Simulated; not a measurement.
YScO3 (B-type sites, Cm) by several functionals

All numbers come from an electronic-structure code. (Calculated; non-magnetic; the phase may be known or hypothetical.)

Structure: a 15-atom cell of YScO3 built on the B-type structure (relaxed group Cm), at its r2SCAN minimum. Space group Cm (No. 8), monoclinic; a = 13.701 Å, b = 3.337 Å, c = 8.268 Å, β = 100.4° in the conventional setting, 12.40 Å³ an atom. Around Y lie 7 O at 2.21–2.43 Å; around Y lie 7 O at 2.22–2.54 Å; around Y lie 6 O at 2.17–2.35 Å; around Sc lie 7 O at 2.06–2.72 Å; around Sc lie 7 O at 2.09–2.69 Å; around Sc lie 6 O at 2.07–2.31 Å; around O lie 3 Sc at 2.09–2.35 Å and 2 Y at 2.37 Å; around O lie 4 Sc at 2.08–2.14 Å (further sites aren't listed).

```cif
data_structure
_symmetry_space_group_name_H-M 'Cm'
_symmetry_Int_Tables_number 8
_cell_length_a 13.7011
_cell_length_b 3.3372
_cell_length_c 8.2685
_cell_angle_alpha 90.000
_cell_angle_beta 100.365
_cell_angle_gamma 90.000
_cell_volume 371.89
loop_
_atom_site_label
_atom_site_type_symbol
_atom_site_symmetry_multiplicity
_atom_site_Wyckoff_symbol
_atom_site_fract_x
_atom_site_fract_y
_atom_site_fract_z
_atom_site_occupancy
Y1 Y 2 a 0.13201 0.50000 0.47961 1
Y2 Y 2 a 0.36269 0.00000 0.51468 1
Y3 Y 2 a 0.03667 0.00000 0.81972 1
Sc1 Sc 2 a 0.19916 0.50000 0.13749 1
Sc2 Sc 2 a 0.30904 0.00000 0.86982 1
Sc3 Sc 2 a 0.47102 0.50000 0.17831 1
O1 O 2 a 0.12335 0.00000 0.27335 1
O2 O 2 a 0.33024 0.50000 0.03386 1
O3 O 2 a 0.28403 0.50000 0.37020 1
O4 O 2 a 0.46415 0.00000 0.32381 1
O5 O 2 a 0.02425 0.50000 0.64860 1
O6 O 2 a 0.00305 0.50000 0.00234 1
O7 O 2 a 0.18397 0.00000 0.98191 1
O8 O 2 a 0.20601 0.00000 0.63972 1
O9 O 2 a 0.37037 0.50000 0.72659 1
```

On this one geometry the levels give:

| level | k mesh | gap (eV) | kind | edges | least direct gap (eV) |
| --- | --- | --- | --- | --- | --- |
| PBE | 8×8×4 | 3.69 | indirect | Γ → Y₂ | 3.95 |
| PBE+SOC | 8×8×4 | 3.69 | indirect | Γ → Y₂ | 3.94 |
| r2SCAN | 8×8×4 | 4.19 | indirect | Γ → Y₂ | 4.46 |
| HSE06 | 4×4×2 | 5.29 | indirect | Γ → Y₂ | 5.58 |
| PBE0 | 4×4×2 | 6.04 | indirect | Γ → Y₂ | 6.34 |

PBE: smearing of 0.02 eV; the others have fixed occupations.
Wave cutoffs: 420 eV, 500 eV (r2SCAN).

The HSE06 gap is indirect, 5.29 eV (Γ to Y₂), below the direct gap of 5.58 eV at C₂–Y₂ (0.90 of the way from C₂). Spin-orbit coupling changes the PBE gap by 0.00 eV, to 3.69 eV.

r2SCAN covers 32 % of the step from PBE to HSE06. Spin-orbit coupling moves the least or the direct gap by up to 0.01 eV, so it can be left out where a tenth of an eV counts. All these functionals give a gap of the same kind, indirect.

Only the levels marked +SOC include spin-orbit coupling.

The meshes of the hybrids are coarse, so their gaps aren't converged to the digits shown.

Cost: 7 timed runs behind this (inputs of 15 atoms) took 9.1 s to 1.8 min of wall time each (median 55 s), on one NVIDIA H100 GPU, with 2 threads of AMD EPYC 7R13 (Zen 3). For example: PBE band structure, 9.1 s; r2SCAN single point, 20 s; r2SCAN relaxation, 55 s; PBE relaxation, 70 s; HSE06 single point, 93 s; PBE0 single point, 1.8 min. This isn't a like-for-like benchmark. The hosts were shared, so the times are rough. The program was a development build.
